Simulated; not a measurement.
Band gap by rung: zincblende alloy of GaAs and AlAs (19 of 64 Ga sites exchanged), 128 atoms

Calculated with an electronic-structure code (PAW, plane waves). The quasirandom cell (share of AlAs: 0.297) was relaxed with PBEsol at the single k point (½, ½, ½) (volume and atoms (shape held); 13 s on NVIDIA GB300): a = 16.019 Å, b = 16.019 Å, c = 16.019 Å, α = 60.00°, β = 60.00°, γ = 60.00°. Gaps are single points on those atoms at Γ of the supercell, for fixed nuclei.

Measured:

- Al0.3Ga0.7As: 1.81 eV, temperature not stated; band gap from PL peak at 685.6 nm (Characterization of AlGaAs/GeSn heterojunction band alignment via X-ray photoelectron spectroscopy, 2024)

Task: Estimate the gaps by PBE, r²SCAN, HSE06, HSE06 with spin–orbit coupling, their order, and how far each misses.

Result: By rung:

| level of theory | gap (eV) | less 1.81 eV measured | wall time, shared host |
| --- | --- | --- | --- |
| PBE | 0.85 | -0.96 | 9 s on NVIDIA GB300 |
| r²SCAN | 1.34 | -0.47 | 15 s on NVIDIA GB300 |
| HSE06 | 1.78 | -0.03 | 3 min on NVIDIA GB300 |
| HSE06 with spin–orbit coupling | 1.66 | -0.15 | 35 min on NVIDIA GB300 |

HSE06: nearest, off by 0.03 eV. HSE06 lacks spin–orbit coupling, which lowers this gap, so it gains from a cancellation.

Only the rung that names it holds spin–orbit coupling. Temperature, zero-point motion and excitons are missing from all rungs, the cell holds one arrangement of the atoms, and its composition can differ a little from the sample's, whose structure and strain the source doesn't always state; a miss isn't the functional's alone.
